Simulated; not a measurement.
Method: DFT PBE, scalar-relativistic, plane waves, PAW. Cutoff 420 eV, Γ-centred meshes of about 0.25 Å⁻¹ or finer for metals and 0.3 Å⁻¹ for insulators (2π included), Gaussian smearing. No spin polarisation.

These are static total energies at zero pressure.

Two forms of YAl2N3 were relaxed alike.

A.

Space group Immm (No. 71). a = 3.201 Å, b = 4.027 Å, c = 10.111 Å, α = 90.00°, β = 90.00°, γ = 90.00°
```json
{"atom": "Y", "site": "2d", "symmetry": "mmm", "x": "0.0000", "y": "0.5000", "z": "0.0000"}
{"atom": "Al", "site": "4j", "symmetry": "mm2", "x": "0.5000", "y": "0.0000", "z": "0.8109"}
{"atom": "N", "site": "2b", "symmetry": "mmm", "x": "0.5000", "y": "0.0000", "z": "0.0000"}
{"atom": "N", "site": "4i", "symmetry": "mm2", "x": "0.5000", "y": "0.5000", "z": "0.8006"}
```

B.

Space group Cmc2_1 (No. 36). a = 10.185 Å, b = 5.780 Å, c = 5.155 Å, α = 90.00°, β = 90.00°, γ = 90.00°
```tsv
atom	site	symmetry	x	y	z
Y	4a	m..	0.0000	0.6923	0.4703
Al	8b	1	0.8247	0.1653	0.4950
N	8b	1	0.8069	0.1386	0.8608
N	4a	m..	0.0000	0.2911	0.4381
```

Problem. Which is lower in energy, and by how much?

Solution. B is lower, by 127 meV/atom. A has space group Immm (No. 71), 10.9 Å³/atom and a gap of 0.12 eV on its mesh; B has Y and Al ordered on wurtzite sites, space group Cmc2_1 (No. 36), 12.6 Å³/atom and a gap of 2.30 eV. Counting N atoms around Al and Y (those within 1.25 times the shortest such distance or 1.15 times the sum of covalent radii, 1.27 where that leaves under three; a plus sign parts nearer from farther groups), A has Y 8, Al 5 and B has Y 4+1, Al 4. The lower one is the more open, so pressure narrows the difference. In A, Y has 8 N at 2.57 Å, 10 Al at 3.14–3.21 Å and 2 Y at 3.20 Å; Al is surrounded by 5 N at 1.91–2.02 Å, 4 Al at 2.85 Å, 5 Y at 3.14–3.21 Å and 2 Al at 3.20 Å; around N on a site of symmetry mmm lie 2 Al at 1.91 Å and 4 Y at 2.57 Å; 1 more site not described. In B, Y has 4 N at 2.27–2.41 Å, 1 N at 2.74 Å, 8 Al at 3.14–3.34 Å, 2 Y at 3.40 Å, 1 N at 3.47 Å and 2 Al at 3.53 Å; around Al lie 4 N at 1.89–1.95 Å, 4 Y at 3.14–3.34 Å, 6 Al at 3.15–3.27 Å, 1 N at 3.28 Å and 1 Y at 3.53 Å; N on a site of symmetry 1 has 3 Al at 1.89–1.90 Å and 1 Y at 2.27 Å; 1 more site not described. Both come from trial cells of a structure search.

Kohn–Sham gaps at this level usually fall short of measured ones. Small gaps are read on the mesh alone, and bands can cross between its points. With atoms moved at random, B came back. A had no clear such test and can be a saddle point.

Wall-clock times, where recorded: PBE cell relaxation (2 runs, 6 to 12 atoms), 3.5 to 4 min each on one thread; PBE phonon run, 9.4 min on 3 threads. They ran on Arm Neoverse V2. Launch command of the longest: `dft run input.yaml --threads 3 --pin off --max-ram 7680MiB --backend cpu --events-out ev --progress --plain --runs-dir out`. This isn't a like-for-like benchmark. The hosts were shared with other jobs. The program was a development build.
